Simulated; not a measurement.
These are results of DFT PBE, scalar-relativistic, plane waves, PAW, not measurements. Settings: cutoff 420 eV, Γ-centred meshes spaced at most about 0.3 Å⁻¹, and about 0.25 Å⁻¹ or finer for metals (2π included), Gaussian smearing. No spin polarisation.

Each guess is relaxed in cell and atoms at zero pressure, on a coarse mesh first where it starts far from rest and then on a converged one. The steps can't lower the symmetry of the start, but it can rise. Energies are static (0 K, no zero-point motion).

Two unrelaxed guesses for Y₂LuN₃:

A.

```cif
data_structure
_symmetry_space_group_name_H-M 'Pmmm'
_symmetry_Int_Tables_number 47
_cell_length_a 4.3511
_cell_length_b 5.1036
_cell_length_c 5.3510
_cell_angle_alpha 90.000
_cell_angle_beta 90.000
_cell_angle_gamma 90.000
_cell_volume 118.82
loop_
_atom_site_label
_atom_site_type_symbol
_atom_site_symmetry_multiplicity
_atom_site_Wyckoff_symbol
_atom_site_fract_x
_atom_site_fract_y
_atom_site_fract_z
_atom_site_occupancy
Y1 Y 1 b 0.50000 0.00000 0.00000 1
Y2 Y 1 d 0.50000 0.00000 0.50000 1
Lu1 Lu 1 h 0.50000 0.50000 0.50000 1
N1 N 2 k 0.22887 0.50000 0.00000 1
N2 N 1 a 0.00000 0.00000 0.00000 1
```

B.

```cif
data_structure
_symmetry_space_group_name_H-M 'P4mm'
_symmetry_Int_Tables_number 99
_cell_length_a 4.0742
_cell_length_b 4.0742
_cell_length_c 6.5227
_cell_angle_alpha 90.000
_cell_angle_beta 90.000
_cell_angle_gamma 90.000
_cell_volume 108.27
loop_
_atom_site_label
_atom_site_type_symbol
_atom_site_symmetry_multiplicity
_atom_site_Wyckoff_symbol
_atom_site_fract_x
_atom_site_fract_y
_atom_site_fract_z
_atom_site_occupancy
Y1 Y 1 b 0.50000 0.50000 0.34501 1
Y2 Y 1 a 0.00000 0.00000 0.70099 1
Lu1 Lu 1 a 0.00000 0.00000 0.20568 1
N1 N 2 c 0.00000 0.50000 0.76738 1
N2 N 1 b 0.50000 0.50000 0.01103 1
```

**Question.** Where do they end, and which end is lower?

**Answer.** B ends lower, by 1.11 eV/atom. A: Pmmm at 19.8 Å³/atom → Pmmm at 28.4 Å³/atom; B: P4mm at 18.0 Å³/atom → P4mm at 18.2 Å³/atom. Counting N atoms around Lu and Y (those within 1.25 times the shortest such distance or 1.15 times the sum of covalent radii, 1.27 where that leaves under three; a plus sign parts nearer from farther groups; the shortest distance is added where it exceeds 1.18 times the sum of covalent radii; a slash parts the counts of unlike sites), the end of A has Y 2/4 from 3.8 Å, Lu 4+4 from 3.6 Å and the end of B has Y 1/4, Lu 8. The end of A holds N–N pairs as short as in free N₂ molecules (shortest 1.11 Å); in the end of B the shortest N–N distance is 2.42 Å. End of A. Conventional cell: a = 4.070 Å, b = 6.425 Å, c = 6.523 Å. Y on its first site has 2 N at 2.03 Å and 2 Y at 3.26 Å; Lu has 2 Y at 3.21 Å and 4 N at 3.58 Å; N on a site of symmetry 2mm has 1 N at 1.11 Å, 1 N at 2.95 Å, 2 N at 3.26 Å, 2 Y at 3.54 Å and 2 Lu at 3.58 Å; 2 more sites not described. End of B. Conventional cell: a = 3.420 Å, c = 9.340 Å. Y on its first site has 1 N at 2.01 Å, 4 Y at 3.42 Å and 4 Lu at 3.78 Å; Lu is surrounded by 4 N at 2.40 Å, 4 N at 2.58 Å, 1 Y at 3.13 Å, 4 Lu at 3.42 Å and 4 Y at 3.78 Å; N on a site of symmetry 2mm has 2 Y at 2.24 Å, 2 Lu at 2.40 Å and 4 N at 2.42 Å; 2 more sites not described.

Ends held by symmetry can be saddle points. Neither end is the lowest form computed: that has Y and Lu ordered on rock salt sites, space group P-3m1 (No. 164) and lies 1.41 eV/atom below the better end. Some types were kept out of the candidates beforehand, so the set may lack a known form.
